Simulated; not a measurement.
Computed with DFT PBE, scalar-relativistic, plane waves, PAW. All cells share a 420 eV cutoff and Γ-centred k meshes spaced at most about 0.3 Å⁻¹ (2π included). No spin polarisation.

Each guess is relaxed in cell and atoms at zero pressure, on a coarse mesh first where it starts far from rest and then on a converged one. The steps can't lower the symmetry of the start, but it can rise. Energies are static (0 K, no zero-point motion).

Two unrelaxed guesses for Ga3BAs4:

Guess 1.

```xyz
8
Lattice="5.4158 0.0000 0.0000 0.0000 5.4158 0.0000 0.0000 0.0000 5.4158" Properties=species:S:1:pos:R:3 pbc="T T T"
Ga    0.0000    0.0000    2.7079
Ga    0.0000    2.7079    0.0000
Ga    2.7079    0.0000    0.0000
B     2.7079    2.7079    2.7079
As    4.0618    4.0618    4.0618
As    4.0618    1.3539    1.3539
As    1.3539    4.0618    1.3539
As    1.3539    1.3539    4.0618
```

Guess 2.

```xyz
8
Lattice="3.8295 0.0000 0.0000 0.0000 3.8295 5.4158 0.0000 -3.8295 5.4158" Properties=species:S:1:pos:R:3 pbc="T T T"
Ga    1.9148   -1.9148    2.7079
Ga    1.9148    1.9148    2.7079
Ga    0.0000    0.0000    5.4158
B     0.0000    0.0000    0.0000
As    1.9148    0.0000    1.3539
As    0.0000   -1.9148    4.0618
As    0.0000    1.9148    4.0618
As    1.9148    0.0000    6.7697
```

**Question.** Which guess leads to the lower structure, and by how much?

**Answer.** Guess 1 ends lower, by 28 meV/atom. Guess 1: P-43m at 19.9 Å³/atom → P-43m at 20.9 Å³/atom; Guess 2: Amm2 at 19.9 Å³/atom → Amm2 at 21.1 Å³/atom. Counting As atoms around B and Ga (those within 1.25 times the shortest such distance or 1.15 times the sum of covalent radii), the end of guess 1 and the end of guess 2 both have Ga 4, B 4. End of guess 1. Conventional cell: a = 5.512 Å. Ga has 4 As at 2.47 Å; B is surrounded by 4 As at 2.17 Å; As is surrounded by 1 B at 2.17 Å and 3 Ga at 2.47 Å. End of guess 2. Conventional cell: a = 3.893 Å, b = 7.802 Å, c = 11.102 Å. Ga on a site of symmetry m has 4 As at 2.40–2.52 Å; B is surrounded by 2 As at 2.16 Å and 2 As at 2.30 Å; As on a site of symmetry mm2 has 2 B at 2.30 Å and 2 Ga at 2.52 Å; 3 more sites not described.

Ends held by symmetry can be saddle points. Neither end is the lowest form computed: that has Ga and B ordered on zinc blende sites, space group I-42m (No. 121) and lies 41 meV/atom below the better end. Some structure types and database cells were kept out of the candidates from the start, so a known form may be missing.
